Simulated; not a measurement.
Two free-standing sheets computed with an electronic-structure code: CdF2 (1T monolayer, relaxed with r2SCAN, a = 3.504 Å); Zr2CO2 (MXene monolayer, relaxed with r2SCAN, a = 3.301 Å). Levels count from the vacuum; they are Kohn-Sham or hybrid levels of free sheets, without interface dipoles, strain from stacking or quasiparticle shifts. No spin polarisation and no zero-point or thermal terms; whether a cell exists isn't addressed.

```csv
level,CdF2 valence top (eV),CdF2 conduction bottom (eV),Zr2CO2 valence top (eV),Zr2CO2 conduction bottom (eV)
PBE,-8.66,-4.72,-5.22,-4.25
r2SCAN,-9.10,-4.46,-5.42,-4.18
HSE06,-10.13,-4.13,-5.73,-4.04
PBE0,-10.54,-3.77,-6.07,-3.70
```

Work out the band offsets of the pair with HSE06.
Valence offset: -5.73 − (-10.13) = 4.40 eV, with Zr2CO2 on top. Conduction offset: |-4.13 − (-4.04)| = 0.09 eV, with CdF2 lower.

Which type of alignment is that, and where do carriers collect?
Type II: holes collect in Zr2CO2 and electrons in CdF2, across an interlayer gap of -4.13 − (-5.73) = 1.60 eV. One offset is under 0.1 eV, so the type isn't safe. All levels in the table give this type.

What is the lattice mismatch?
(3.301 − 3.504)/3.504 = -5.8 %, so a stack forms a moiré pattern or strains both layers.

Do the edges of Zr2CO2 straddle the water redox levels at pH 0, −4.44 and −5.67 eV?
The conduction bottom, -4.04 eV, lies 0.40 eV above H⁺/H₂, and the valence top, -5.73 eV, 0.06 eV below O₂/H₂O: too close to call, since an edge lies within 0.15 eV of a redox level.

The runs are scalar-relativistic, without spin-orbit coupling.

The meshes of the hybrids are coarse, so their gaps aren't converged to the digits shown.

For some runs the program warns that the potential is rough where the density is thin, which bears on empty states near the vacuum.

Cost: 12 timed runs behind this (inputs of 3 to 5 atoms) took 4.5 to 93 s of wall time each (median 24 s), on 2 to 4 threads of AMD EPYC 7R13 (Zen 3) or Arm Neoverse V2, plus one NVIDIA H100 GPU for 4 of the runs. For example: PBE band structure (2 runs), 4.5 to 5 s each on 2 to 4 threads; PBE0 single point (2 runs), 35 to 87 s each on 2 to 4 threads, plus one NVIDIA H100 GPU for one of the runs. The times give a sense of scale, and aren't a controlled comparison. The hosts were shared, and the program was a development build.
